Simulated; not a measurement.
# PH₃O₄ — O-17 NMR of the central transition

Cell: a COD entry whose atoms were relaxed with PBE, the cell held.

```
H P O
1.0
     5.75720    0.00000    0.00000
     0.00000    4.83100    0.00000
    -1.06387    0.00000   11.52500
H P O
12 4 16
Direct
  0.48290 0.63515 0.17718
  0.51710 0.13515 0.32282
  0.51710 0.36485 0.82282
  0.48290 0.86485 0.67718
  0.86493 0.49122 0.17162
  0.13507 0.99122 0.32838
  0.13507 0.50878 0.82838
  0.86493 0.00878 0.67162
  0.27812 0.93019 0.05315
  0.72188 0.43019 0.44685
  0.72188 0.06981 0.94685
  0.27812 0.56981 0.55315
  0.20934 0.31303 0.14204
  0.79066 0.81303 0.35796
  0.79066 0.68697 0.85796
  0.20934 0.18697 0.64204
  0.28281 0.18542 0.25976
  0.71719 0.68542 0.24024
  0.71719 0.81458 0.74024
  0.28281 0.31458 0.75976
  0.32561 0.60417 0.12811
  0.67439 0.10417 0.37189
  0.67439 0.39583 0.87189
  0.32561 0.89583 0.62811
  0.94059 0.35295 0.11956
  0.05941 0.85295 0.38044
  0.05941 0.64705 0.88044
  0.94059 0.14705 0.61956
  0.28061 0.13223 0.03810
  0.71939 0.63223 0.46190
  0.71939 0.86777 0.96190
  0.28061 0.36777 0.53810
```

Sites (sets of like atoms) are named by element and the number of their first atom in this list.

Method: Kohn–Sham DFT, r2SCAN, plane waves and PAW, scalar-relativistic, 500 eV cutoff, Γ-centred 4×4×2 k-points, Fermi–Dirac smearing 0.02 eV.

O-17 has I = 5/2 and Q = -25.58 mb (Pyykkö 2018); at 23.5 T its Larmor frequency is ν₀ = 135.7 MHz. Only the quadrupole interaction is simulated: positions count from each site's isotropic chemical shift, and J coupling is left out, as are shift anisotropy and dipolar coupling, which fast spinning averages.

**Question.** Give C_Q, η, the quadrupolar product P_Q = |C_Q|(1 + η²/3)^½, the second-order isotropic shift and the breadth of the pattern (fast magic-angle spinning) for each O site.

**Answer.** 

```tsv
site	first shell	C_Q (MHz)	η	P_Q (MHz)	δ_QIS (ppm)	breadth (kHz)
O17	1 P at 1.52 Å; also 2 H at 1.49–1.54 Å	-5.69	0.42	5.86	-11.2	3.52
O21	1 H at 1.03 Å, 1 P at 1.57 Å; also 1 H at 1.81 Å	-7.06	0.88	7.91	-20.4	6.20
O25	1 H at 1.02 Å, 1 P at 1.56 Å, angle 117°	-7.27	0.75	7.92	-20.4	6.33
O29	1 H at 0.99 Å, 1 P at 1.57 Å, angle 114°	-7.94	0.81	8.75	-25.0	7.68
```

δ_QIS = −(ν_Q²/30ν₀²)[I(I+1) − 3/4](1 + η²/3) × 10⁶ ppm with ν_Q = 3|C_Q|/[2I(2I−1)]; it falls as 1/B₀² in ppm, and the breadth as 1/B₀ in kHz.

At O17 V_zz points along its bond to P (within 2°). At O25 V_zz runs parallel to the line that joins its two neighbours (within 4°).

The largest force is 0.7 eV/Å, so the atoms aren't at the calculated equilibrium and relaxing them would move these values.

Hardware: 1 thread of Arm Neoverse V2 (aarch64; 8 cores open to the job, memory cap 3.0 GiB, no GPU), a shared host with a load of 0.3 a core. Wall time 99 s, CPU time 99 s, peak memory 1.4 GiB.
